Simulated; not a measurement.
# Li on Mg(0001): change of the work function, part 2 of 4

Aim: the work function of Mg(0001) at several coverages of Li (fcc site), and the dipole that each adsorbate carries.

Plane-wave DFT, PBE, built-in PAW.

So far, work function, upper face (eV): step 2 (the clean slab) 3.79.

## (3) The covered slab, k-mesh 4×4×1, coverage 0.111 ML

System of this step: Li/Mg(0001). The cell holds 37 atoms: 36 Mg and 1 Li. Cell: a = 9.630 Å, b = 9.630 Å, c = 27.908 Å, α = 90.0°, β = 90.0°, γ = 60.0°. Vacuum lies along c.

The clean slab as it ended is repeated in the plane and the adsorbate is set on one face; the cell's size fixes the coverage, and the k-mesh shrinks with it to keep the sampling density about even. Adsorbate and upper layers relax, since the dipole depends on the height.

input.yaml reads:

```yaml
crystal:
  lattice:
    - [9.6299999999, 0.0, 0.0]
    - [4.815, 8.3398246384, 0.0]
    - [0.0, 0.0, 27.9078774543]
  atoms:
    - { symbol: Mg, position: [0.2222222222, 0.2222222222, 0.3224895915] }
    - { symbol: Mg, position: [0.0, 0.0, 0.415886877] }
    - { symbol: Mg, position: [0.2222222222, 0.2222222222, 0.5094668163] }
    - { symbol: Mg, position: [0.0, 0.0, 0.6037093582] }
    - { symbol: Mg, position: [0.2222222222, 0.5555555556, 0.3224895915] }
    - { symbol: Mg, position: [0.0, 0.3333333333, 0.415886877] }
    - { symbol: Mg, position: [0.2222222222, 0.5555555556, 0.5094668163] }
    - { symbol: Mg, position: [0.0, 0.3333333333, 0.6037093582] }
    - { symbol: Mg, position: [0.2222222222, 0.8888888889, 0.3224895915] }
    - { symbol: Mg, position: [0.0, 0.6666666667, 0.415886877] }
    - { symbol: Mg, position: [0.2222222222, 0.8888888889, 0.5094668163] }
    - { symbol: Mg, position: [0.0, 0.6666666667, 0.6037093582] }
    - { symbol: Mg, position: [0.5555555556, 0.2222222222, 0.3224895915] }
    - { symbol: Mg, position: [0.3333333333, 0.0, 0.415886877] }
    - { symbol: Mg, position: [0.5555555556, 0.2222222222, 0.5094668163] }
    - { symbol: Mg, position: [0.3333333333, 0.0, 0.6037093582] }
    - { symbol: Mg, position: [0.5555555556, 0.5555555556, 0.3224895915] }
    - { symbol: Mg, position: [0.3333333333, 0.3333333333, 0.415886877] }
    - { symbol: Mg, position: [0.5555555556, 0.5555555556, 0.5094668163] }
    - { symbol: Mg, position: [0.3333333333, 0.3333333333, 0.6037093582] }
    - { symbol: Mg, position: [0.5555555556, 0.8888888889, 0.3224895915] }
    - { symbol: Mg, position: [0.3333333333, 0.6666666667, 0.415886877] }
    - { symbol: Mg, position: [0.5555555556, 0.8888888889, 0.5094668163] }
    - { symbol: Mg, position: [0.3333333333, 0.6666666667, 0.6037093582] }
    - { symbol: Mg, position: [0.8888888889, 0.2222222222, 0.3224895915] }
    - { symbol: Mg, position: [0.6666666667, 0.0, 0.415886877] }
    - { symbol: Mg, position: [0.8888888889, 0.2222222222, 0.5094668163] }
    - { symbol: Mg, position: [0.6666666667, 0.0, 0.6037093582] }
    - { symbol: Mg, position: [0.8888888889, 0.5555555556, 0.3224895915] }
    - { symbol: Mg, position: [0.6666666667, 0.3333333333, 0.415886877] }
    - { symbol: Mg, position: [0.8888888889, 0.5555555556, 0.5094668163] }
    - { symbol: Mg, position: [0.6666666667, 0.3333333333, 0.6037093582] }
    - { symbol: Mg, position: [0.8888888889, 0.8888888889, 0.3224895915] }
    - { symbol: Mg, position: [0.6666666667, 0.6666666667, 0.415886877] }
    - { symbol: Mg, position: [0.8888888889, 0.8888888889, 0.5094668163] }
    - { symbol: Mg, position: [0.6666666667, 0.6666666667, 0.6037093582] }
    - { symbol: Li, position: [0.1111111111, 0.1111111111, 0.6775104085] }
kpoints:
  mp_grid: { grid: [4, 4, 1] }
hamiltonian:
  xc: pbe
scf:
  occupations: { method: fermi_dirac, width: 0.1 }
  convergence: { dr2_threshold: 1.0e-08 }
efield:
  axis: 3
  dipole_correction: true
  ramp_position: 0.97
  ramp_width: 0.06
relax:
  f_tol: 0.02
  max_steps: 60
  constraints:
    - { sites: [0, 1, 4, 5, 8, 9, 12, 13, 16, 17, 20, 21, 24, 25, 28, 29, 32, 33] }
output:
  write_potential: true
  write_density: true
  volumetric_format: npy
```

The run is started by

```sh
$ dft run input.yaml --threads 4 --pin off --max-ram 16384MiB --backend cpu --events-out ev --progress --plain --runs-dir out
```

Numbers of over 12 decimals in the logs are rounded to 6 here.

Log:

```text
[...]
Crystal: 37 atoms, lattice volume = 2241.352 Å³
Basis set: ecut = 420 eV, 43695 PW (Γ), exchange–correlation on 144×144×384 points (8 copies of the dense FFT grid, shifted against one another)
Bands: 219, of which v1, the nominal top of the filled ones, is band 182 counted from 1 (181 counted from 0)
Symmetry: 6 space group operations
[...]
k-points: 4 of 16 (time reversal used)
[...]
SCF iter   1: F=—  HF=-69456.009934 eV  |F-HF|=—  |Δ(HF+E_count)|=         —  Δρ=8.58e-4  dr2=9.51e-2  ethr=1.77e-3  p=0.267 e·Å  D=2.15e-2 V/Å  ΔV_dip=-0.60 eV  dr2_dipole=1.30e-2  V_vac-E_F(+/−)=3.18/3.78 eV  ⟨swp⟩=16.8  Hψ=5318  notcnv=0  defer=2
[...]
SCF iter   7: F=-69456.001783 eV  HF=-69456.001783 eV  |F-HF|=7.16e-9  |Δ(HF+E_count)|=   5.64e-8  Δρ=2.15e-7  dr2=2.51e-9  ethr=2.75e-12  p=0.317 e·Å  D=2.56e-2 V/Å  ΔV_dip=-0.71 eV  dr2_dipole=8.44e-11  V_vac-E_F(+/−)=3.06/3.78 eV  ⟨swp⟩=9.0  Hψ=4905  notcnv=0
SCF 1 converged in 7 iterations: F = -69456.001783 eV  dr2 = 2.51e-9
[...]
relax step   1: F+E_penalty+E_count = -69456.00178326 eV  Δ(F+E_penalty+E_count) = +0.000e0 eV  max|allowed force component| = 5.367e-1 eV/Å  Δτ_max = 0.0000 Å  (7 SCF iters, accepted)
[...]
SCF iter   7: F=-69456.078288 eV  HF=-69456.078288 eV  |F-HF|=2.07e-9  |Δ(HF+E_count)|=   3.50e-8  Δρ=1.58e-7  dr2=7.27e-10  ethr=2.75e-12  p=0.390 e·Å  D=3.15e-2 V/Å  ΔV_dip=-0.88 eV  dr2_dipole=9.83e-12  V_vac-E_F(+/−)=2.90/3.78 eV  ⟨swp⟩=9.0  Hψ=4771  notcnv=0
SCF 2 converged in 7 iterations: F = -69456.078288 eV  dr2 = 7.27e-10
[...]
relax step   2: F+E_penalty+E_count = -69456.07828831 eV  Δ(F+E_penalty+E_count) = -7.651e-2 eV  max|allowed force component| = 5.926e-2 eV/Å  Δτ_max = 0.1990 Å  (7 SCF iters, accepted)
SCF iter   1: F=—  HF=-69456.081206 eV  |F-HF|=—  |Δ(HF+E_count)|=         —  Δρ=1.68e-4  dr2=2.73e-3  ethr=2.43e-5  p=0.390 e·Å  D=3.15e-2 V/Å  ΔV_dip=-0.88 eV  dr2_dipole=3.36e-4  V_vac-E_F(+/−)=2.90/3.78 eV  ⟨swp⟩=3.0  Hψ=1535  notcnv=0  defer=11
[...]
SCF iter   6: F=-69456.082043 eV  HF=-69456.082043 eV  |F-HF|=1.75e-10  |Δ(HF+E_count)|=   7.89e-8  Δρ=3.03e-7  dr2=7.94e-9  ethr=2.75e-12  p=0.379 e·Å  D=3.06e-2 V/Å  ΔV_dip=-0.85 eV  dr2_dipole=3.59e-9  V_vac-E_F(+/−)=2.92/3.78 eV  ⟨swp⟩=7.8  Hψ=5091  notcnv=0
SCF 3 converged in 6 iterations: F = -69456.082043 eV  dr2 = 7.94e-9
[...]
relax step   3: F+E_penalty+E_count = -69456.08204294 eV  Δ(F+E_penalty+E_count) = -3.755e-3 eV  max|allowed force component| = 1.815e-2 eV/Å  Δτ_max = 0.0407 Å  (6 SCF iters, accepted)
NSCF: frozen V_eff on 4 k-points
[...]
SCF converged after 6 iterations
Free energy (F): -69456.082043 eV
[...]
Internal energy: -69455.471470 eV  (E = F + TS)
E sigma→0 (E₀):  -69455.776756 eV
Entropy (-TS):   -0.610573 eV (-16.502 meV/atom)
Fermi energy:    0.053991 eV
Dipole field:    D = 0.030608 V/Å  (p = 0.379125 e·Å, saw-weighted, corrected)
Work function:   Φ+ = 2.9229 eV   Φ− = 3.7771 eV
[...]
--- Forces (eV/Å), atoms counted from 1 ---
  atom   1  Mg    -0.00926935    -0.00535166    -0.04753215
  atom   2  Mg    -0.00093922    -0.00054226     0.02762551
  atom   3  Mg    -0.00048165    -0.00027808    -0.00453687
  atom   4  Mg     0.00293577     0.00169497    -0.00129022
  atom   5  Mg     0.00045336    -0.00026175    -0.03270024
  atom   6  Mg     0.00000000     0.00108452     0.02762551
  atom   7  Mg    -0.00033530     0.00019359     0.00045188
  atom   8  Mg    -0.00000000    -0.00338994    -0.00129022
  atom   9  Mg     0.00000000     0.01070332    -0.04753215
  atom  10  Mg     0.01006189    -0.00580924     0.04056705
  atom  11  Mg     0.00000000     0.00055617    -0.00453687
  atom  12  Mg    -0.00137223     0.00079226     0.00402316
  atom  13  Mg     0.00000000     0.00052350    -0.03270024
  atom  14  Mg     0.00093922    -0.00054226     0.02762551
  atom  15  Mg    -0.00000000    -0.00038717     0.00045188
  atom  16  Mg    -0.00293577     0.00169497    -0.00129022
  atom  17  Mg    -0.00045336    -0.00026175    -0.03270024
  atom  18  Mg     0.00891594     0.00514762     0.04527574
  atom  19  Mg     0.00033530     0.00019359     0.00045188
  atom  20  Mg    -0.00313112    -0.00180775     0.01214835
  atom  21  Mg    -0.00722840     0.00417332    -0.03498823
  atom  22  Mg    -0.00000000    -0.01029524     0.04527574
  atom  23  Mg    -0.00148930     0.00085985    -0.00300427
  atom  24  Mg     0.00000000     0.00361550     0.01214835
  atom  25  Mg     0.00926935    -0.00535166    -0.04753215
  atom  26  Mg     0.00000000     0.01161847     0.04056705
  atom  27  Mg     0.00048165    -0.00027808    -0.00453687
  atom  28  Mg    -0.00000000    -0.00158452     0.00402316
  atom  29  Mg    -0.00000000    -0.00834664    -0.03498823
  atom  30  Mg    -0.00891594     0.00514762     0.04527574
  atom  31  Mg    -0.00000000    -0.00171970    -0.00300427
  atom  32  Mg     0.00313112    -0.00180775     0.01214835
  atom  33  Mg     0.00722840     0.00417332    -0.03498823
  atom  34  Mg    -0.01006189    -0.00580924     0.04056705
  atom  35  Mg     0.00148930     0.00085985    -0.00300427
  atom  36  Mg     0.00137223     0.00079226     0.00402316
  atom  37  Li     0.00000000    -0.00000000    -0.01814979
  max |Σ_I F_I| component: 3.07e-5 eV/Å
--- Band table (eV) ---
  k-point 0: bands = [... 178 lower, -0.2345, -0.2345, 0.4029, 0.4029, 0.4318, 0.4320, 0.4320, 0.4413, ... 33 higher]
  k-point 1: bands = [... 178 lower, -0.1132, -0.1009, 0.0453, 0.1540, 0.1600, 0.5621, 0.5697, 0.6658, ... 33 higher]
  k-point 2: bands = [... 178 lower, -0.4948, 0.1348, 0.1498, 0.1558, 0.1608, 0.2541, 0.3674, 0.4402, ... 33 higher]
  k-point 3: bands = [... 178 lower, -0.5659, -0.3226, -0.3209, -0.2026, -0.1083, 0.0976, 0.1081, 0.5623, ... 33 higher]
--- Relaxed structure (3 steps of the walk, 3 accepted, 0 SCFs on fresh bases) ---
  F+E_penalty+E_count = -69456.08204294 eV   max|allowed force component| = 1.815e-2 eV/Å
  atoms:
    - { symbol: Mg, position: [0.222222, 0.222222, 0.3224895915] }
    - { symbol: Mg, position: [1.1111101403313757e-11, 1.1111101403313757e-11, 0.415886877] }
    - { symbol: Mg, position: [0.222759, 0.222759, 0.508819] }
    - { symbol: Mg, position: [-0.00158445, -0.00158445, 0.600967] }
    - { symbol: Mg, position: [0.222222, 0.555556, 0.3224895915] }
    - { symbol: Mg, position: [1.1111084274872951e-11, 0.333333, 0.415886877] }
    - { symbol: Mg, position: [0.222350, 0.555492, 0.510078] }
    - { symbol: Mg, position: [-0.00158445, 0.336502, 0.600967] }
    - { symbol: Mg, position: [0.222222, 0.888889, 0.3224895915] }
    - { symbol: Mg, position: [-2.2222224060897133e-11, 0.666667, 0.415886877] }
    - { symbol: Mg, position: [0.222759, 0.887816, 0.508819] }
    - { symbol: Mg, position: [-0.000533497, 0.666933, 0.603999] }
    - { symbol: Mg, position: [0.555556, 0.222222, 0.3224895915] }
    - { symbol: Mg, position: [0.333333, 1.1111101403313757e-11, 0.415886877] }
    - { symbol: Mg, position: [0.555492, 0.222350, 0.510078] }
    - { symbol: Mg, position: [0.336502, -0.00158445, 0.600967] }
    - { symbol: Mg, position: [0.555556, 0.555556, 0.3224895915] }
    - { symbol: Mg, position: [0.333333, 0.333333, 0.415886877] }
    - { symbol: Mg, position: [0.555492, 0.555492, 0.510078] }
    - { symbol: Mg, position: [0.332873, 0.332873, 0.605269] }
    - { symbol: Mg, position: [0.555556, 0.888889, 0.3224895915] }
    - { symbol: Mg, position: [0.333333, 0.666667, 0.415886877] }
    - { symbol: Mg, position: [0.556754, 0.888290, 0.508970] }
    - { symbol: Mg, position: [0.332873, 0.667588, 0.605269] }
    - { symbol: Mg, position: [0.888889, 0.222222, 0.3224895915] }
    - { symbol: Mg, position: [0.666667, -2.2222234688031943e-11, 0.415886877] }
    - { symbol: Mg, position: [0.887816, 0.222759, 0.508819] }
    - { symbol: Mg, position: [0.666933, -0.000533497, 0.603999] }
    - { symbol: Mg, position: [0.888889, 0.555556, 0.3224895915] }
    - { symbol: Mg, position: [0.666667, 0.333333, 0.415886877] }
    - { symbol: Mg, position: [0.888290, 0.556754, 0.508970] }
    - { symbol: Mg, position: [0.667588, 0.332873, 0.605269] }
    - { symbol: Mg, position: [0.888889, 0.888889, 0.3224895915] }
    - { symbol: Mg, position: [0.666667, 0.666667, 0.415886877] }
    - { symbol: Mg, position: [0.888290, 0.888290, 0.508970] }
    - { symbol: Mg, position: [0.666933, 0.666933, 0.603999] }
    - { symbol: Li, position: [0.111111, 0.111111, 0.683183] }
```

Elapsed: 3.2 min, on 4 threads of Arm Neoverse V1, shared host; peak memory 7.9 GiB; 9.8 min of CPU time.

The steps of the relaxation:

```csv
step,energy less that of the first step (eV),largest force component (eV/Å)
1,0.0000,0.5367
2,-0.0765,0.0593
3,-0.0803,0.0181
```

Forces are held to the 6 operations that the run works with; a distortion that breaks them can't arise in this run.

The atoms that moved most (Å):

```csv
atom,dx,dy,dz,length
Li37,0.000,0.000,0.158,0.158
Mg4,-0.023,-0.013,-0.077,0.081
Mg16,0.023,-0.013,-0.077,0.081
Mg8,0.000,0.026,-0.077,0.081
Mg20,-0.007,-0.004,0.044,0.044
Mg24,0.000,0.008,0.044,0.044
Mg32,0.007,-0.004,0.044,0.044
Mg11,0.000,-0.009,-0.018,0.020
```

The relaxed structure:

```
Mg Li
1.0
     9.63000    0.00000    0.00000
     4.81500    8.33982    0.00000
     0.00000    0.00000   27.90788
Mg Li
36 1
Cartesian
  3.2100 1.8533 9.0000
  0.0000 0.0000 11.6065
  3.2178 1.8578 14.2001
  -0.0229 -0.0132 16.7717
  4.8150 4.6332 9.0000
  1.6050 2.7799 11.6065
  4.8159 4.6327 14.2352
  1.6050 2.8064 16.7717
  6.4200 7.4132 9.0000
  3.2100 5.5599 11.6065
  6.4200 7.4042 14.2001
  3.2061 5.5621 16.8563
  6.4200 1.8533 9.0000
  3.2100 0.0000 11.6065
  6.4200 1.8544 14.2352
  3.2329 -0.0132 16.7717
  8.0250 4.6332 9.0000
  4.8150 2.7799 11.6065
  8.0241 4.6327 14.2352
  4.8083 2.7761 16.8918
  9.6300 7.4132 9.0000
  6.4200 5.5599 11.6065
  9.6387 7.4082 14.2043
  6.4200 5.5676 16.8918
  9.6300 1.8533 9.0000
  6.4200 0.0000 11.6065
  9.6222 1.8578 14.2001
  6.4200 -0.0044 16.8563
  11.2350 4.6332 9.0000
  8.0250 2.7799 11.6065
  11.2350 4.6432 14.2043
  8.0317 2.7761 16.8918
  12.8400 7.4132 9.0000
  9.6300 5.5599 11.6065
  12.8313 7.4082 14.2043
  9.6339 5.5621 16.8563
  1.6050 0.9266 19.0662
```

Numbers from this step:

```yaml
energy_at_zero_smearing: -69455.7768 eV
work_function_upper_face: 2.923 eV
work_function_lower_face: 3.777 eV
dipole_along_the_normal: 0.3791 e·Å
step_between_the_vacuum_levels: -0.8542 eV
```

Running mean over 2.60652 Å of the planar mean; the ramp of the sawtooth is left out. Table of electron's electrostatic potential energy less the Fermi level by z:

```csv
z (Å),electron's electrostatic potential energy less the Fermi level (eV)
3.5,3.78
4.0,3.78
4.5,3.77
5.0,3.76
5.5,3.73
6.0,3.63
6.5,3.34
7.0,2.59
7.5,0.677
8.0,-2.10
8.5,-3.58
9.0,-4.03
9.5,-4.07
10.0,-4.04
10.5,-4.02
11.0,-4.01
11.5,-4.00
12.0,-4.00
12.5,-4.00
13.0,-4.01
13.5,-4.00
14.0,-4.00
14.5,-3.99
15.0,-3.97
15.5,-3.92
16.0,-3.98
16.5,-4.05
17.0,-3.96
17.5,-3.39
18.0,-1.59
18.5,0.922
19.0,2.18
19.5,2.59
20.0,2.71
20.5,2.81
21.0,2.88
21.5,2.91
22.0,2.92
22.5,2.92
23.0,2.92
23.5,2.92
24.0,2.92
24.5,2.92
```

The relaxation took 3 steps and lowered the energy by 0.080 eV; the largest force on the free atoms ends at 0.018 eV/Å.

The covered face has 2.92 eV, -0.86 eV against the clean one; the bare back face has moved by -0.01 eV, a measure of how thin the slab is.

(Part 2 of 4 ends here.)

[Logs are printed without paths, hosts, clocks, repeated set-up lines and the standing remarks that a program may print on its own settings, such as how far it seeks lower states.]

[Hosts, paths, dates, database ids (printed as entryN), source tags and the programs' standing remarks are cut or masked in the printed files.]

[Maps of the electrostatic potential energy from the program leave out the sawtooth potential of an applied field or a dipole correction, so their vacuum need not be flat; planar profiles and work functions include it.]
